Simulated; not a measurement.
Optical constants of TaTe

Computed with DFT PBE, scalar-relativistic, plane waves, PAW. Plane waves to 420 eV; Γ-centred k mesh 12×12×12; Fermi-Dirac smearing of 0.15 eV. No spin polarisation.

Equilibrium structure at this level:
```
CELL_PARAMETERS angstrom
0.00000 2.85443 2.85443
2.85443 0.00000 2.85443
2.85443 2.85443 0.00000
ATOMIC_POSITIONS crystal
Ta 0.00000 0.00000 0.00000
Te 0.50000 0.50000 0.50000
```

The cell was built by swapping an element in a database structure (itself possibly hypothetical) and relaxing; it need not be the stable form of this composition. In a metal these results depend on the k mesh and the smearing. Spin–orbit coupling is left out, which matters for heavy elements.

Independent-particle response (no local fields, no excitons) on a 20×20×20 mesh, broadened by 0.1 eV; the Drude term is undamped and its weight carries the smearing above, which sets much of it in a semimetal. The run couldn't bound its error over part or most of this range, so small peaks and near ties are unsure. Light polarised along z. ε₁ lacks the small share of bands above those solved.

**Question.** Tabulate ε₁ and ε₂ against photon energy.

**Answer.**
```
E (eV)       ε₁      ε₂
   0.3  -506.98  169.71
   0.6  -149.32   83.14
   0.9   -65.56   42.54
   1.2   -41.39   38.99
   1.5   -36.61   23.07
   1.8   -23.06   14.64
   2.1   -16.13   11.07
   2.4   -10.80    8.63
   2.7    -7.45    8.30
   3.0    -4.82    7.30
   3.3    -2.81    6.38
   3.6    -0.49    6.07
   3.9     1.64    7.52
   4.2     1.83    9.46
   4.5     0.94   10.64
   4.8    -0.72   12.89
   5.1    -4.88   10.62
   5.4    -3.59    7.23
   5.7    -2.77    6.96
   6.0    -3.40    5.86
   6.3    -1.92    4.73
   6.6    -0.12    4.77
   6.9     0.56    6.37
   7.2    -0.81    8.52
   7.5    -2.92    8.77
   7.8    -5.00    6.80
   8.1    -4.37    4.80
   8.4    -3.77    4.02
   8.7    -3.54    4.17
   9.0    -4.06    3.19
   9.3    -3.45    2.51
   9.6    -3.02    1.92
   9.9    -2.52    1.88
  10.2    -2.11    1.59
  10.5    -1.69    1.70
  10.8    -1.48    1.90
  11.1    -1.66    1.99
  11.4    -1.72    1.84
  11.7    -1.69    1.53
  12.0    -1.46    1.37
```

**Question.** Where is the highest local maximum of ε₂ between 0.3 and 12 eV?

**Answer.** At 4.8 eV, where ε₂ = 12.9.

The PBE single point behind this (2 atoms in its input) took 84 s of wall time on one thread (processor not recorded). The program was a development build.
